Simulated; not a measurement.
All numbers below come from DFT PBE, scalar-relativistic, plane waves, PAW. All cells share a 420 eV cutoff and Γ-centred k meshes spaced at most about 0.3 Å⁻¹ (about 0.25 or finer for metals, 2π included). No spin polarisation.

These are static total energies at zero pressure.

Two forms of CaF were relaxed alike.

1. Space group P4/nmm (No. 129), tetragonal, a = 3.939 Å, c = 5.702 Å. Ca is surrounded by 4 F at 2.36 Å; around F lie 4 Ca at 2.36 Å and 4 F at 2.79 Å.

2. Space group P6_3mc (No. 186), hexagonal, a = 3.990 Å, c = 6.365 Å. Ca is surrounded by 4 F at 2.42–2.44 Å; around F lie 4 Ca at 2.42–2.44 Å.

Problem. Which would you expect to be lower, and how large is the difference?

Solution. Cell 1 is lower, by 0.33 eV/atom. Cell 1 has the litharge type, space group P4/nmm (No. 129), 22.1 Å³/atom and no gap on its mesh; cell 2 has the wurtzite type, space group P6_3mc (No. 186), 21.9 Å³/atom and no gap. Origin: cell 1, invented, then shaken at random and relaxed again; cell 2, invented. Checks on cell 1: phonons real on a 2×2×1 q mesh, imaginary between its points (to 16i cm⁻¹, which can come from the interpolation).

A magnetic state wasn't ruled out in cells without spin, among them P4/nmm, P6_3mc. Cells relaxed within their symmetry can be saddle points.
